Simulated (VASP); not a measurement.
**Be2B under changes of volume**

One of the cells (11.528 Å³/atom); the others are scaled copies at fixed shape and fractional positions:

```
Be B
1.0
     3.60880    0.00000    0.00000
     0.00000    3.60880    0.00000
     0.00000    0.00000    2.65542
Be B
2 1
Direct
  0.00000 0.50000 0.50000
  0.50000 0.00000 0.50000
  0.50000 0.50000 0.50000
```

The cell was built by a generator and needn't be a form met in nature.

| Property | Result |
| --- | --- |
| Program | VASP 6.6.1 |
| Functional | PBE |
| Potentials or basis | VASP PAW PBE potentials, release 64 (Be, B) |
| Cutoff | 520 eV |
| k mesh | 8 × 8 × 10 |
| Occupations | fermi-dirac, width 0.05 eV |
| Spin | no spin polarisation |

| volume (Å³/atom) | energy over the lowest point (meV/atom) | pressure (GPa) |
| --- | --- | --- |
| 10.623 | ? | ? |
| 10.849 | 4.88 | 4.1 |
| 11.076 | 0.53 | 2.0 |
| 11.528 | 0.00 | -1.6 |
| 11.754 | 3.38 | -3.2 |
| 11.980 | 8.92 | -4.7 |

Task: What does the run at 10.623 Å³/atom give?

Result: Energy over the lowest point 12.30 meV/atom; pressure 6.4 GPa.

Worked out: A Birch-Murnaghan fit of order 3 (a polynomial in V^(-2/3)) to the other rows has its minimum at 11.32 Å³/atom with B0 = V·E''(V) = 90 GPa and B' = 3.2 at fixed shape and positions, which overstates the stiffness. It gives 12.24 meV/atom at 10.623 Å³/atom, against the run's 12.30, and -dE/dV = 6.4 GPa, against 6.4.

Energies are extrapolated to zero smearing.

Run times: 6 timed runs behind this (PBE equation of state; inputs of 3 atoms) took 15 to 18 s of wall time each (median 16 s), on one MPI rank of Intel Xeon Platinum 8375C (Ice Lake). Launch command: `mpirun -np 1 vasp_std > vasp.out`. The hosts were shared with other jobs, which can slow a run.
